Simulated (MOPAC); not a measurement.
# PM7 on InGaN2: a test of settings

Which settings matter? One reference run, then one change at a time; some changes are unwise on purpose.

Computed with MOPAC 23.2.5 (PM7, atoms fixed, no spin polarisation, unless a step's input says otherwise).

## Step 1: Starting point

Symmetry: P3m1, No. 156, trigonal system. The conventional cell has a = 3.359 Å, b = 3.359 Å, c = 5.505 Å, α = 90.00°, β = 90.00°, γ = 120.00°. Around Ga (site symmetry 3m) lie 4 N at 1.92 to 2.03 Å. Around In (site symmetry 3m) lie 4 N at 2.10 to 2.18 Å. N (site symmetry 3m) has 1 Ga at 1.92 Å and 3 In at 2.10 Å as nearest neighbours. N (site symmetry 3m) is surrounded by 3 Ga at 2.03 Å and 1 In at 2.18 Å.

Structure file:

```cif
data_structure
_symmetry_space_group_name_H-M 'P3m1'
_symmetry_Int_Tables_number 156
_cell_length_a 3.3594
_cell_length_b 3.3594
_cell_length_c 5.5048
_cell_angle_alpha 90.000
_cell_angle_beta 90.000
_cell_angle_gamma 120.000
_cell_volume 53.80
loop_
_atom_site_label
_atom_site_type_symbol
_atom_site_symmetry_multiplicity
_atom_site_Wyckoff_symbol
_atom_site_fract_x
_atom_site_fract_y
_atom_site_fract_z
_atom_site_occupancy
Ga1 Ga 1 b 0.33333 0.66667 0.00242 1
In1 In 1 c 0.66667 0.33333 0.50027 1
N1 N 1 b 0.33333 0.66667 0.35170 1
N2 N 1 c 0.66667 0.33333 0.89561 1
```

The structure type (ordered alloy on wurtzite lattice) is imposed and need not be the compound's stable one.

## Step 2: The reference run

The gap of PM6 and PM7 is a difference of Hartree-Fock-like orbital energies, with no screening; it often comes out too large, and it hangs on the parameters.

Contents of run.mop:

```
PM7 1SCF GRADIENTS AUX(PRECISION=6) THREADS=1
crystal as a cluster of 3x3x2 conventional cells

Ga -0.000000 1 1.939542 1 0.013326 1
In 1.679693 1 0.969771 1 2.753888 1
N -0.000000 1 1.939542 1 1.936014 1
N 1.679693 1 0.969771 1 4.930179 1
Ga -0.000000 1 1.939542 1 5.518130 1
In 1.679693 1 0.969771 1 8.258691 1
N -0.000000 1 1.939542 1 7.440818 1
N 1.679693 1 0.969771 1 10.434983 1
Ga -1.679693 1 4.848856 1 0.013326 1
In -0.000000 1 3.879085 1 2.753888 1
N -1.679693 1 4.848856 1 1.936014 1
N -0.000000 1 3.879085 1 4.930179 1
Ga -1.679693 1 4.848856 1 5.518130 1
In -0.000000 1 3.879085 1 8.258691 1
N -1.679693 1 4.848856 1 7.440818 1
N -0.000000 1 3.879085 1 10.434983 1
Ga -3.359386 1 7.758169 1 0.013326 1
In -1.679693 1 6.788398 1 2.753888 1
N -3.359386 1 7.758169 1 1.936014 1
N -1.679693 1 6.788398 1 4.930179 1
Ga -3.359386 1 7.758169 1 5.518130 1
In -1.679693 1 6.788398 1 8.258691 1
N -3.359386 1 7.758169 1 7.440818 1
N -1.679693 1 6.788398 1 10.434983 1
Ga 3.359386 1 1.939542 1 0.013326 1
In 5.039079 1 0.969771 1 2.753888 1
N 3.359386 1 1.939542 1 1.936014 1
N 5.039079 1 0.969771 1 4.930179 1
Ga 3.359386 1 1.939542 1 5.518130 1
In 5.039079 1 0.969771 1 8.258691 1
N 3.359386 1 1.939542 1 7.440818 1
N 5.039079 1 0.969771 1 10.434983 1
Ga 1.679693 1 4.848856 1 0.013326 1
In 3.359386 1 3.879085 1 2.753888 1
N 1.679693 1 4.848856 1 1.936014 1
N 3.359386 1 3.879085 1 4.930179 1
Ga 1.679693 1 4.848856 1 5.518130 1
In 3.359386 1 3.879085 1 8.258691 1
N 1.679693 1 4.848856 1 7.440818 1
N 3.359386 1 3.879085 1 10.434983 1
Ga -0.000000 1 7.758169 1 0.013326 1
In 1.679693 1 6.788398 1 2.753888 1
N -0.000000 1 7.758169 1 1.936014 1
N 1.679693 1 6.788398 1 4.930179 1
Ga -0.000000 1 7.758169 1 5.518130 1
In 1.679693 1 6.788398 1 8.258691 1
N -0.000000 1 7.758169 1 7.440818 1
N 1.679693 1 6.788398 1 10.434983 1
Ga 6.718772 1 1.939542 1 0.013326 1
In 8.398465 1 0.969771 1 2.753888 1
N 6.718772 1 1.939542 1 1.936014 1
N 8.398465 1 0.969771 1 4.930179 1
Ga 6.718772 1 1.939542 1 5.518130 1
In 8.398465 1 0.969771 1 8.258691 1
N 6.718772 1 1.939542 1 7.440818 1
N 8.398465 1 0.969771 1 10.434983 1
Ga 5.039079 1 4.848856 1 0.013326 1
In 6.718772 1 3.879085 1 2.753888 1
N 5.039079 1 4.848856 1 1.936014 1
N 6.718772 1 3.879085 1 4.930179 1
Ga 5.039079 1 4.848856 1 5.518130 1
In 6.718772 1 3.879085 1 8.258691 1
N 5.039079 1 4.848856 1 7.440818 1
N 6.718772 1 3.879085 1 10.434983 1
Ga 3.359386 1 7.758169 1 0.013326 1
In 5.039079 1 6.788398 1 2.753888 1
N 3.359386 1 7.758169 1 1.936014 1
N 5.039079 1 6.788398 1 4.930179 1
Ga 3.359386 1 7.758169 1 5.518130 1
In 5.039079 1 6.788398 1 8.258691 1
N 3.359386 1 7.758169 1 7.440818 1
N 5.039079 1 6.788398 1 10.434983 1
Tv 10.078158 1 0.000000 1 0.000000 1
Tv -5.039079 1 8.727941 1 0.000000 1
Tv 0.000000 1 0.000000 1 11.009608 1
```

Started as:

```sh
> mopac run.mop
```

Standard output, cut to the lines that bear on the results:

```text
[...]
           Empirical Formula: N36 Ga18 In18  =    72 atoms
[...]
     SCF FIELD WAS ACHIEVED
[...]
                                                       MOPAC v23.2.5 Linux
          FINAL HEAT OF FORMATION =       -535.21301 KCAL/MOL =   -2239.33123 KJ/MOL
          H.o.F. per unit cell    =        -29.73406 KCAL, for 18 unit cells, unit cell = N2 Ga1 In1
          GRADIENT NORM           =        224.28507          =       26.43225 PER ATOM
          IONIZATION POTENTIAL    =          7.436150 EV
          HOMO LUMO ENERGIES (EV) =         -7.436 -1.955
          NO. OF FILLED LEVELS    =        144
          MOLECULAR WEIGHT        =       3826.2312         POINT GROUP:  Cs
          VOLUME OF UNIT CELL     =        968.422 CUBIC ANGSTROMS
          DENSITY                 =          6.561 GRAMS/CC
                              A   =         10.078 ANGSTROMS
                              B   =         10.078 ANGSTROMS
                              C   =         11.010 ANGSTROMS
[...]
                             CARTESIAN COORDINATES
   1   Ga       -0.000000000     1.939542000     0.013326000
   2   In        1.679693000     0.969771000     2.753888000
   3    N       -0.000000000     1.939542000     1.936014000
   4    N        1.679693000     0.969771000     4.930179000
   5   Ga       -0.000000000     1.939542000     5.518130000
   6   In        1.679693000     0.969771000     8.258691000
   7    N       -0.000000000     1.939542000     7.440818000
   8    N        1.679693000     0.969771000    10.434983000
   9   Ga       -1.679693000     4.848856000     0.013326000
  10   In       -0.000000000     3.879085000     2.753888000
  11    N       -1.679693000     4.848856000     1.936014000
  12    N       -0.000000000     3.879085000     4.930179000
  13   Ga       -1.679693000     4.848856000     5.518130000
[...]
              NET ATOMIC CHARGES AND DIPOLE CONTRIBUTIONS
  ATOM NO.   TYPE          CHARGE      No. of ELECS.   s-Pop       p-Pop
    1         Ga           0.705918        2.2941     0.97872     1.31536
    2         In           0.804558        2.1954     0.47284     1.72260
    3          N          -0.759711        5.7597     1.65722     4.10249
    4          N          -0.751152        5.7512     1.69786     4.05329
    5         Ga           0.705918        2.2941     0.97873     1.31535
    6         In           0.804550        2.1955     0.47284     1.72261
    7          N          -0.759701        5.7597     1.65723     4.10247
    8          N          -0.751160        5.7512     1.69786     4.05330
    9         Ga           0.705645        2.2944     0.97883     1.31552
   10         In           0.804519        2.1955     0.47289     1.72259
   11          N          -0.759220        5.7592     1.65723     4.10199
   12          N          -0.751045        5.7510     1.69790     4.05315
[...]
 * JOB ENDED NORMALLY *
[...]
```

Wall time 3.1 s (1 thread of Arm Neoverse V2, shared host); peak memory 0.028 GiB.

Gap 5.48 eV. The 72 atoms of the cluster fold only a few k-points onto the zone centre, so gap and energy may not be converged in the cluster's size.

## Step 3: Change: method = PM6-D3H4

Changes to run.mop since step 2:

```diff
@@ -1,2 +1,2 @@
-PM7 1SCF GRADIENTS AUX(PRECISION=6) THREADS=1
+PM6-D3H4 1SCF GRADIENTS AUX(PRECISION=6) THREADS=1
 crystal as a cluster of 3x3x2 conventional cells
```

Started as:

```sh
> mopac run.mop
```

Standard output, cut to the lines that bear on the results:

```text
[...]
           Empirical Formula: N36 Ga18 In18  =    72 atoms
[...]
     SCF FIELD WAS ACHIEVED
[...]
                                                       MOPAC v23.2.5 Linux
          FINAL HEAT OF FORMATION =        633.45555 KCAL/MOL =    2650.37803 KJ/MOL
          H.o.F. per unit cell    =         35.19198 KCAL, for 18 unit cells, unit cell = N2 Ga1 In1
          GRADIENT NORM           =        600.07137          =       70.71909 PER ATOM
          IONIZATION POTENTIAL    =          9.078014 EV
          HOMO LUMO ENERGIES (EV) =         -9.078 -3.542
          NO. OF FILLED LEVELS    =        144
          MOLECULAR WEIGHT        =       3826.2312         POINT GROUP:  Cs
          VOLUME OF UNIT CELL     =        968.422 CUBIC ANGSTROMS
          DENSITY                 =          6.561 GRAMS/CC
                              A   =         10.078 ANGSTROMS
                              B   =         10.078 ANGSTROMS
                              C   =         11.010 ANGSTROMS
[...]
              NET ATOMIC CHARGES AND DIPOLE CONTRIBUTIONS
  ATOM NO.   TYPE          CHARGE      No. of ELECS.   s-Pop       p-Pop
    1         Ga           0.301631        2.6984     1.09795     1.60041
    2         In           0.673422        2.3266     0.82056     1.50602
    3          N          -0.576076        5.5761     1.61822     3.95786
    4          N          -0.399276        5.3993     1.60305     3.79623
    5         Ga           0.301621        2.6984     1.09792     1.60046
    6         In           0.673409        2.3266     0.82053     1.50606
    7          N          -0.576005        5.5760     1.61828     3.95772
    8          N          -0.399433        5.3994     1.60302     3.79641
    9         Ga           0.300668        2.6993     1.09837     1.60096
   10         In           0.673252        2.3267     0.82067     1.50608
   11          N          -0.575276        5.5753     1.61833     3.95695
   12          N          -0.398955        5.3990     1.60309     3.79587
[...]
 * JOB ENDED NORMALLY *
[...]
```

It took 3 s on 1 thread of Arm Neoverse V2, shared host; peak memory 0.035 GiB.

Totals of another method or basis aren't compared here.

## Step 4: Change: CUTOFP = 10

Changes to run.mop since step 3:

```diff
@@ -1,2 +1,2 @@
-PM6-D3H4 1SCF GRADIENTS AUX(PRECISION=6) THREADS=1
+PM7 1SCF CUTOFP=10 GRADIENTS AUX(PRECISION=6) THREADS=1
 crystal as a cluster of 3x3x2 conventional cells
```

Started as:

```sh
> mopac run.mop
```

Standard output, cut to the lines that bear on the results:

```text
[...]
           Empirical Formula: N36 Ga18 In18  =    72 atoms
[...]
     SCF FIELD WAS ACHIEVED
[...]
                                                       MOPAC v23.2.5 Linux
          FINAL HEAT OF FORMATION =       -427.73761 KCAL/MOL =   -1789.65417 KJ/MOL
          H.o.F. per unit cell    =        -23.76320 KCAL, for 18 unit cells, unit cell = N2 Ga1 In1
          GRADIENT NORM           =        245.43921          =       28.92529 PER ATOM
          IONIZATION POTENTIAL    =          7.491466 EV
          HOMO LUMO ENERGIES (EV) =         -7.491 -2.074
          NO. OF FILLED LEVELS    =        144
          MOLECULAR WEIGHT        =       3826.2312         POINT GROUP:  Cs
          VOLUME OF UNIT CELL     =        968.422 CUBIC ANGSTROMS
          DENSITY                 =          6.561 GRAMS/CC
                              A   =         10.078 ANGSTROMS
                              B   =         10.078 ANGSTROMS
                              C   =         11.010 ANGSTROMS
[...]
              NET ATOMIC CHARGES AND DIPOLE CONTRIBUTIONS
  ATOM NO.   TYPE          CHARGE      No. of ELECS.   s-Pop       p-Pop
    1         Ga           0.623212        2.3768     0.99192     1.38487
    2         In           0.763616        2.2364     0.48239     1.75400
    3          N          -0.709188        5.7092     1.65190     4.05729
    4          N          -0.677971        5.6780     1.69073     3.98724
    5         Ga           0.623205        2.3768     0.99193     1.38486
    6         In           0.763607        2.2364     0.48238     1.75401
    7          N          -0.709189        5.7092     1.65192     4.05727
    8          N          -0.677972        5.6780     1.69073     3.98724
    9         Ga           0.622907        2.3771     0.99204     1.38505
   10         In           0.763573        2.2364     0.48243     1.75399
   11          N          -0.708712        5.7087     1.65192     4.05680
   12          N          -0.677868        5.6779     1.69077     3.98710
[...]
 * JOB ENDED NORMALLY *
[...]
```

Wall time 0.95 s (1 thread of Arm Neoverse V2, shared host); peak memory 0.021 GiB.

Against the reference run the gap moves by -0.06 eV and the energy by +64.7 meV/atom.

## Step 5: Change: CUTOFP = 40

Changes to run.mop since step 4:

```diff
@@ -1,2 +1,2 @@
-PM7 1SCF CUTOFP=10 GRADIENTS AUX(PRECISION=6) THREADS=1
+PM7 1SCF CUTOFP=40 GRADIENTS AUX(PRECISION=6) THREADS=1
 crystal as a cluster of 3x3x2 conventional cells
```

Started as:

```sh
> mopac run.mop
```

Standard output:

```text
[... start of the log left out ...]
    64         N          6.7188      3.8791     10.4350
    65        Ga          3.3594      7.7582      0.0133
    66        In          5.0391      6.7884      2.7539
    67         N          3.3594      7.7582      1.9360
    68         N          5.0391      6.7884      4.9302
    69        Ga          3.3594      7.7582      5.5181
    70        In          5.0391      6.7884      8.2587
    71         N          3.3594      7.7582      7.4408
    72         N          5.0391      6.7884     10.4350

 General Reference for PM7:
 "Optimization of Parameters for Semiempirical Methods VI: More Modifications to the
 NDDO Approximations and Re-optimization of Parameters", J. J. P. Stewart, J. Mol. Mod., 1:32, 19 (2013)

           Empirical Formula: N36 Ga18 In18  =    72 atoms

          Excessive size of lattice vector summation
          To avoid this problem, pack atoms more tightly in the central unit cell (try MAKPOL)
          To over-ride this safety check, add keyword 'GEO-OK'

 ******************************************************************************
 *                                                                            *
 *     Error and normal termination messages reported in this calculation     *
 *                                                                            *
 * Excessive size of lattice vector summation                                 *
 * JOB ENDED NORMALLY                                                         *
 *                                                                            *
 ******************************************************************************

 TOTAL JOB TIME:             0.00 SECONDS

 == MOPAC DONE ==
```

Run time: 0.04 s. Hardware: 1 thread of Arm Neoverse V2, shared host; peak memory 0.014 GiB.

The program refused the job: «Excessive size of lattice vector summation».

## Step 6: Change: method = AM1

Changes to run.mop since step 5:

```diff
@@ -1,2 +1,2 @@
-PM7 1SCF CUTOFP=40 GRADIENTS AUX(PRECISION=6) THREADS=1
+AM1 1SCF GRADIENTS AUX(PRECISION=6) THREADS=1
 crystal as a cluster of 3x3x2 conventional cells
```

Started as:

```sh
> mopac run.mop
```

Standard output, cut to the lines that bear on the results:

```text
[...]
           Empirical Formula: N36 Ga18 In18  =    72 atoms
[...]
     SCF FIELD WAS ACHIEVED
[...]
                                                       MOPAC v23.2.5 Linux
          FINAL HEAT OF FORMATION =        420.15874 KCAL/MOL =    1757.94416 KJ/MOL
          H.o.F. per unit cell    =         23.34215 KCAL, for 18 unit cells, unit cell = N2 Ga1 In1
          GRADIENT NORM           =        418.17099          =       49.28193 PER ATOM
          IONIZATION POTENTIAL    =          8.490255 EV
          HOMO LUMO ENERGIES (EV) =         -8.490 -3.482
          NO. OF FILLED LEVELS    =        144
          MOLECULAR WEIGHT        =       3826.2312         POINT GROUP:  Cs
          VOLUME OF UNIT CELL     =        968.422 CUBIC ANGSTROMS
          DENSITY                 =          6.561 GRAMS/CC
                              A   =         10.078 ANGSTROMS
                              B   =         10.078 ANGSTROMS
                              C   =         11.010 ANGSTROMS
[...]
              NET ATOMIC CHARGES AND DIPOLE CONTRIBUTIONS
  ATOM NO.   TYPE          CHARGE      No. of ELECS.   s-Pop       p-Pop
    1         Ga           0.654900        2.3451     0.18778     2.15732
    2         In           0.205331        2.7947     1.03153     1.76314
    3          N          -0.358636        5.3586     1.56252     3.79612
    4          N          -0.502467        5.5025     1.61326     3.88921
    5         Ga           0.654943        2.3451     0.18782     2.15724
    6         In           0.205096        2.7949     1.03148     1.76342
    7          N          -0.358588        5.3586     1.56266     3.79593
    8          N          -0.502583        5.5026     1.61328     3.88931
    9         Ga           0.654898        2.3451     0.18792     2.15719
   10         In           0.203552        2.7964     1.03187     1.76458
   11          N          -0.356406        5.3564     1.56321     3.79320
   12          N          -0.502017        5.5020     1.61330     3.88871
[...]
 * JOB ENDED NORMALLY *
[...]
```

It took 4.5 s on 1 thread of Arm Neoverse V2, shared host; peak memory 0.028 GiB.

Totals of another method or basis aren't compared here.

## Step 7: Change: CHARGE = 2

Changes to run.mop since step 6:

```diff
@@ -1,2 +1,2 @@
-AM1 1SCF GRADIENTS AUX(PRECISION=6) THREADS=1
+PM7 1SCF CHARGE=2 GRADIENTS AUX(PRECISION=6) THREADS=1
 crystal as a cluster of 3x3x2 conventional cells
```

Started as:

```sh
> mopac run.mop
```

Standard output:

```text
[... start of the log left out ...]
                              PM7 CALCULATION RESULTS

 *******************************************************************************
 *  PM7        - The PM7 Hamiltonian to be used
 *
 *
 *
 *                 CHARGE ON SYSTEM = +2
 *
 *
 *

          INFINITE SYSTEMS MUST HAVE A ZERO CHARGE ON THE UNIT CELL

          Unit cell has a charge. Correct fault and re-submit
 *
 *  Errors detected in keywords.  Job stopped here to avoid wasting time.
 *
 *******************************************************************************

 ******************************************************************************
 *                                                                            *
 *     Error and normal termination messages reported in this calculation     *
 *                                                                            *
 * Unit cell has a charge. Correct fault and re-submit                        *
 * JOB ENDED NORMALLY                                                         *
 *                                                                            *
 ******************************************************************************

 TOTAL JOB TIME:             0.00 SECONDS

 == MOPAC DONE ==
```

Run time: 0.04 s. Hardware: 1 thread of Arm Neoverse V2, shared host; peak memory 0.014 GiB.

The program refused the job: «Unit cell has a charge. Correct fault and re-submit».

## Step 8: Change: cluster = 1x1x1

Contents of run.mop:

```
PM7 1SCF GRADIENTS AUX(PRECISION=6) THREADS=1
crystal as a cluster of 1x1x1 conventional cells

Ga -0.000000 1 1.939542 1 0.013326 1
In 1.679693 1 0.969771 1 2.753888 1
N -0.000000 1 1.939542 1 1.936014 1
N 1.679693 1 0.969771 1 4.930179 1
Tv 3.359386 1 0.000000 1 0.000000 1
Tv -1.679693 1 2.909314 1 0.000000 1
Tv 0.000000 1 0.000000 1 5.504804 1
```

Started as:

```sh
> mopac run.mop
```

Standard output:

```text
[... start of the log left out ...]
     2        In          1.6797      0.9698      2.7539
     3         N         -0.0000      1.9395      1.9360
     4         N          1.6797      0.9698      4.9302

 General Reference for PM7:
 "Optimization of Parameters for Semiempirical Methods VI: More Modifications to the
 NDDO Approximations and Re-optimization of Parameters", J. J. P. Stewart, J. Mol. Mod., 1:32, 19 (2013)

           Empirical Formula: N2 Ga In  =     4 atoms

          Translation vector length 1:    3.359 Angstroms
          Translation vector length 2:    3.359 Angstroms
          Translation vector length 3:    5.505 Angstroms

          Distance between faces 2 and 3 is unreasonably small: 2.909 Angstroms, min: 4.000
          Distance between faces 1 and 3 is unreasonably small: 2.909 Angstroms, min: 4.000

          One or more translation vectors are unreasonably small
          To over-ride this safety check, add keyword 'GEO-OK'

 ******************************************************************************
 *                                                                            *
 *     Error and normal termination messages reported in this calculation     *
 *                                                                            *
 * One or more translation vectors are unreasonably small                     *
 * JOB ENDED NORMALLY                                                         *
 *                                                                            *
 ******************************************************************************

 TOTAL JOB TIME:             0.00 SECONDS

 == MOPAC DONE ==
```

Wall time 0.04 s (1 thread of Arm Neoverse V2, shared host); peak memory 0.014 GiB.

The program refused the job.

## Step 9: Results

| change | ends | gap (eV) | energy (meV/atom) | pressure (GPa) | time |
| --- | --- | --- | --- | --- | --- |
| none | converged | 5.48 | 0 | – | 3.1 s |
| method = PM6-D3H4 | converged | +0.05 | – | – | 3 s |
| CUTOFP = 10 | converged | -0.06 | +64.7 | – | 0.95 s |
| CUTOFP = 40 | refused | – | – | – | 0.04 s |
| method = AM1 | converged | -0.47 | – | – | 4.5 s |
| CHARGE = 2 | refused | – | – | – | 0.04 s |
| cluster = 1x1x1 | refused | – | – | – | 0.04 s |

The first row holds values, the others changes from it. Keys are the program's: temperature in eV (tblite) or K (CP2K), cutoffs in Ry, CUTOFP in Å. CUTOFP = 10 moves the energy by +64.7 meV/atom. 3 of the 6 changes gave no result. The changed runs test settings; they are no properties of the crystal.
